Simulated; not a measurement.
This run works on a generated trial structure, not on a known crystal.

Input and command of a plane-wave DFT calculation:

```yaml
crystal:
  lattice:
    - [2.7915402411, 0.0, 0.0]
    - [-1.3957701205, 2.4175447644, 0.0]
    - [0.0, 0.0, 4.0710011]
  atoms:
    - { symbol: Al, position: [0.0, 0.0, 0.0] }
    - { symbol: Cu, position: [0.3333333333, 0.6666666667, 0.5] }
basis:
  ecutwfc: 420
kpoints:
  mp_grid: { grid: [24, 24, 14] }
hamiltonian:
  xc: pbe
scf:
  occupations: { method: fermi_dirac, width: 0.15 }
output:
  forces: true
  stress: true
  eigenvalues: true
relax:
  adjacent_minimum: "off"
  f_tol: 0.001
  max_steps: 60
  cell: { stress_tol: 0.01 }
```

```bash
dft run input.yaml --threads 1 --pin off --max-ram 3072MiB --backend cpu --events-out ev --progress --plain --runs-dir out
```

Processor: Arm Neoverse V2, 1 thread, on a host shared with other jobs.

**Question.** How long does it run, and how much memory does it take?

**Answer.** About 69 s, peak memory 0.52 GiB. It solves 15 bands at 488 k points (after reduction by symmetry) with about 553 plane waves (on the last cell), in 24 SCF iterations over 4 ionic steps.
